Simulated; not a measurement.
What a trial cell of SbAs3 relaxes into

Method: DFT PBE, scalar-relativistic, plane waves, PAW. Cutoff 420 eV, Γ-centred k mesh, Gaussian smearing, no spin polarisation in the final step.

The start puts SbAs3 on the ReO3 structure type (Pm-3m, No. 221), with Sb in place of Re, As in place of O, at a guessed volume.

```yaml
crystal:
  lattice:
    - [4.84914, 0.00000, 0.00000]
    - [0.00000, 4.84914, 0.00000]
    - [0.00000, 0.00000, 4.84914]
  atoms:
    - { symbol: Sb, position: [0.00000, 0.00000, 0.00000] }
    - { symbol: As, position: [0.50000, 0.00000, 0.00000] }
    - { symbol: As, position: [0.00000, 0.50000, 0.00000] }
    - { symbol: As, position: [0.00000, 0.00000, 0.50000] }
```

Cell and atoms relax at zero pressure; the relaxation can't lower the symmetry of the start. After a coarse first stage the cell is made exact in the group found at 0.06 Å.

Formation energies are uncorrected and refer to the elements' standard structures at the same level.

Question: What does it relax into?

Answer: It keeps Pm-3m (No. 221). The result has the ReO3 structure. Conventional cell: a = 5.378 Å. Sb is coordinated by 6 As at 2.69 Å; As has 2 Sb at 2.69 Å.

```xyz
4
Lattice="5.3781 0.0000 0.0000 0.0000 5.3781 0.0000 0.0000 0.0000 5.3781" Properties=species:S:1:pos:R:3 pbc="T T T"
Sb    0.0000    0.0000    0.0000
As    2.6891    0.0000    0.0000
As    0.0000    2.6891    0.0000
As    0.0000    0.0000    2.6891
```

Question: What are its volume, energy, density and gap?

Answer: The volume per atom is 38.89 Å³ and the density is 3.70 g/cm³. The energy over the elements is 1.24 eV/atom and the gap on the 10×10×10 mesh is 0 eV (a metal).

The final run used a 10×10×10 mesh on its 4-atom cell and 0.10 eV smearing. For metals, differences of a few meV/atom aren't resolved. Spin–orbit coupling is left out. Symmetry constrained the relaxation, so the result can be a saddle point.

Time and hardware: 5 timed runs behind this (inputs of 2 to 4 atoms) took 2.9 to 75 s of wall time each (median 18 s), on one thread of Arm Neoverse V1 (where recorded). Of these: PBE single point, 2.9 s; PBE cell relaxation (2 runs), 23 to 75 s each. Launch command of the longest: `dft run input.yaml --threads 1 --pin off --max-ram 2560MiB --backend cpu --events-out ev --progress --plain --runs-dir out`. Each time covers all that its run computed. Some hosts were shared, so the times are rough. The program was a development build.
